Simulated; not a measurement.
Level of theory: DFT PBE, scalar-relativistic, plane waves, PAW. Settings: cutoff 420 eV, Γ-centred meshes spaced at most about 0.3 Å⁻¹, and about 0.25 Å⁻¹ or finer for metals (2π included), Gaussian smearing. Spin is collinear in cells that carry moments; the others ran without spin or lost their moments.

Each guess is relaxed in cell and atoms at zero pressure, on a coarse mesh first where it starts far from rest and then on a converged one. The steps can't lower the symmetry of the start, but it can rise. Energies are static (0 K, no zero-point motion).

Two unrelaxed guesses for La₄ZrO:

A.

Space group F-43m (No. 216). a = 8.200 Å, b = 8.200 Å, c = 8.200 Å, α = 90.00°, β = 90.00°, γ = 90.00°
| atom | site | symmetry | x | y | z |
| --- | --- | --- | --- | --- | --- |
| La | 16e | .3m | 0.8741 | 0.3741 | 0.1259 |
| Zr | 4c | -43m | 0.2500 | 0.2500 | 0.2500 |
| O | 4a | -43m | 0.0000 | 0.0000 | 0.0000 |

B.

Space group I4/mmm (No. 139). a = 6.292 Å, b = 6.292 Å, c = 8.991 Å, α = 90.00°, β = 90.00°, γ = 90.00°
```csv
atom,site,symmetry,x,y,z
La,4e,4mm,0.5000,0.5000,0.1811
La,4d,-4m2,0.0000,0.5000,0.2500
Zr,2a,4/mmm,0.0000,0.0000,0.0000
O,2b,4/mmm,0.5000,0.5000,0.0000
```

Question: Which guess leads to the lower structure, and by how much?

Answer: B ends lower, by 0.55 eV/atom. A: F-43m at 23.0 Å³/atom → F-43m at 30.0 Å³/atom; B: I4/mmm at 29.7 Å³/atom → I4/mmm at 34.5 Å³/atom. Counting La or Zr atoms around O (for each partner element, those within 1.25 times its shortest distance or 1.15 times the sum of covalent radii, where it is the nearest in units of that sum or under 1.3; the shortest distance is added where it exceeds 1.18 times the sum of covalent radii), the end of A has O 12 from 3.7 Å and the end of B has O 2. End of A. Conventional cell: a = 8.966 Å. La has 6 La at 3.13–3.21 Å, 3 Zr at 3.71 Å and 3 O at 3.72 Å; around Zr lie 12 La at 3.71 Å and 4 O at 3.88 Å; O has 12 La at 3.72 Å and 4 Zr at 3.88 Å. End of B. Conventional cell: a = 6.564 Å, c = 9.614 Å. La on a site of symmetry 4mm is surrounded by 1 O at 2.04 Å, 1 Zr at 2.77 Å, 4 La at 3.30 Å and 1 La at 4.08 Å; around Zr lie 2 La at 2.77 Å and 8 La at 4.07 Å; O is surrounded by 2 La at 2.04 Å; 1 more site not described.

Ends held by symmetry can be saddle points. Even the lowest of the cells shown lies +0.13 eV/atom against the elements. The magnetic state reached may not be the lowest. Some candidate types were left out of the draw beforehand, so a known form may be missing.
